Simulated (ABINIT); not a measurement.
Crystal: NiF2.

```xyz
3
Lattice="2.8797 0.0000 0.0000 -1.4398 2.4939 0.0000 0.0000 0.0000 4.6455" Properties=species:S:1:pos:R:3 pbc="T T T"
Ni    0.0000    0.0000    0.0000
F     0.0000    1.6626    1.1707
F     1.4398    0.8313    3.4748
```

The cell comes from a database or a generator and needn't be the stable form of this composition.

Base run:

```yaml
Program: ABINIT 10.8.3 (patched build)
Functional: PBE
Potentials_or_basis: JTH PAW PBE v2.0
Cutoff: 816 eV
k_mesh: 7 × 7 × 4
Occupations: gaussian, width 0.05 eV
Spin: collinear spin, ferromagnetic start
Starting_moments: "[2.0, 0.0, 0.0] μB"
Hubbard_terms: Ni d U = 7 eV
```

Its results: band gap on the k mesh 5.09 eV, indirect (least direct gap 5.17 eV); net moment 2.00 μB per cell; site moments Ni +1.79; F +0.08 μB; largest force 0.918 eV/Å.

Q: The run is repeated on the same cell with these changes: hubbard terms from Ni d U = 7 eV to Ni d U = 4 eV. What comes out?

A: Band gap on the k mesh 4.37 eV, direct; net moment 2.00 μB per cell; site moments Ni +1.74; F +0.11 μB; largest force 0.882 eV/Å.

Caveats: an odd mesh through Γ misses points on the zone boundary, where band edges often lie; a cell with one magnetic atom can't hold antiferromagnetic order, which such compounds often take.

Not every run made on this cell is shown here.

Cost: of two timed runs behind this (PBE+U single point; inputs of 3 atoms), the shorter took 87 s of wall time and the longer 99 s, on one thread of Arm Neoverse V2. Launch command: `abinit run.abi > log 2>&1`. The hosts were shared with other jobs, which can slow a run.
